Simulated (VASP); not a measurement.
# CdSe, self-consistent run: which settings are enough?

CdSe, Imm2 (no. 44), 2 atoms in the cell. PBE, spin-orbit coupling; PAW potentials Cd, Se (PBE set). VASP 6.6.1. The cell is changed on purpose: last atom moved by 0.08 Å along z, cell strained by -1.0% along z.

Wanted: energy within 2 meV/atom; forces within 0.01 eV/Å; stress within 0.2 GPa; levels at the zone centre within 0.01 eV.

What the run is for: all.

Levels at the zone centre: counted from the valence top at that point.

POSCAR:
```
CdSe
1.0
    0.0000000000      3.0702711986      3.0395684866
    3.0702711986      0.0000000000      3.0395684866
    3.0702711986      3.0702711986      0.0000000000
Cd Se
1 1
Direct
    0.0000000000      0.0000000000      0.0000000000
    0.2630281700      0.2630281700      0.2369718300
```

The series start from Plane-wave cutoff (eV): 360; k-point mesh: 6 × 6 × 6; Bands in all (NBANDS): 38; Aspherical gradient terms in the spheres (LASPH): yes; Support grid and gradient cutoff: ADDGRID=False GGA_COMPAT=False. Each series keeps the choices made before it, and each single choice may use up half of a tolerance.

## Plane-wave cutoff (eV)

| Plane-wave cutoff (eV) | Energy less reference (meV/atom) | Forces, largest deviation (eV/Å) | Stress, largest deviation (GPa) | Levels at the zone centre, largest deviation (eV) | SCF iterations |
|---|---|---|---|---|---|
| 280 | 4.3 | 0.001 | 0.48 | 0.006 | 13 |
| 320 | 1.9 | 0.001 | 0.06 | 0.006 | 13 |
| 360 | 2.2 | 0.000 | 0.38 | 0.003 | 13 |
| 410 | 0.9 | 0.000 | 0.29 | 0.001 | 13 |
| 500 | -0.1 | 0.000 | 0.04 | 0.000 | 13 |
| 620 (reference) | 0.0 | 0.000 | 0.00 | 0.000 | 13 |

Chosen: 500, the loosest value from which every tighter one stays within half of the tolerance.

## k-point mesh

| k-point mesh | Energy less reference (meV/atom) | Forces, largest deviation (eV/Å) | Stress, largest deviation (GPa) | Levels at the zone centre, largest deviation (eV) | SCF iterations |
|---|---|---|---|---|---|
| 2 × 2 × 2 | 558.9 | 0.022 | 3.58 | 0.172 | 13 |
| 3 × 3 × 3 | 102.4 | 0.005 | 0.80 | 0.048 | 13 |
| 4 × 4 × 4 | 24.3 | 0.002 | 0.19 | 0.015 | 13 |
| 5 × 5 × 5 | 7.0 | 0.001 | 0.05 | 0.005 | 13 |
| 6 × 6 × 6 | 2.3 | 0.001 | 0.01 | 0.002 | 13 |
| 8 × 8 × 8 | 0.3 | 0.000 | 0.00 | 0.000 | 13 |
| 10 × 10 × 10 (reference) | 0.0 | 0.000 | 0.00 | 0.000 | 13 |

Chosen: 8 × 8 × 8.

## Bands in all (NBANDS)

| Bands in all (NBANDS) | Energy less reference (meV/atom) | Forces, largest deviation (eV/Å) | Stress, largest deviation (GPa) | Levels at the zone centre, largest deviation (eV) | SCF iterations |
|---|---|---|---|---|---|
| 20 | 0.0 | 0.000 | 0.00 | 0.001 | 14 |
| 22 | 0.0 | 0.000 | 0.00 | 0.001 | 14 |
| 26 | 0.0 | 0.000 | 0.01 | 0.000 | 13 |
| 30 | 0.0 | 0.000 | 0.00 | 0.000 | 13 |
| 38 | 0.0 | 0.000 | 0.00 | 0.000 | 13 |
| 58 (reference) | 0.0 | 0.000 | 0.00 | 0.000 | 13 |

Chosen: 20.

A joint check of all choices isn't shown.

## The input

INCAR:
```
SYSTEM = CdSe
GGA = PE
LSORBIT = .True.
MAGMOM = 0 0 0 0 0 0
LORBIT = 11
ISMEAR = 0
SIGMA = 0.03
LWAVE = .False.
LCHARG = .False.
ISIF = 2
PREC = Accurate
LASPH = .True.
LREAL = .False.
ALGO = Normal
EDIFF = 1E-6
NELM = 200
GGA_COMPAT = .False.
ENCUT = 500
EFERMI = MIDGAP
NBANDS = 20
ADDGRID = .False.
```

KPOINTS:
```
Automatic mesh
0
Gamma
  8 8 8
  0 0 0
```

Commands:
```
cat potpaw_PBE.64/Cd/POTCAR potpaw_PBE.64/Se/POTCAR > POTCAR
mpirun -np 1 vasp_ncl > vasp.out
```

The chosen input took VASP 6.6.1 520 s on 1 core (AMD EPYC 7571), a shared host.

## An input that fails: cutoff far too low

It runs to its end, but against the unchanged starting input it is off by 16367.5 meV/atom in the energy, 0.184 eV/Å in the forces, 512.14 GPa in the stress, 0.340 eV in the levels at the zone centre.

Changes against the starting input:
```
- NELM = 200
- ENCUT = 360
+ NELM = 50
+ ENCUT = 120
```
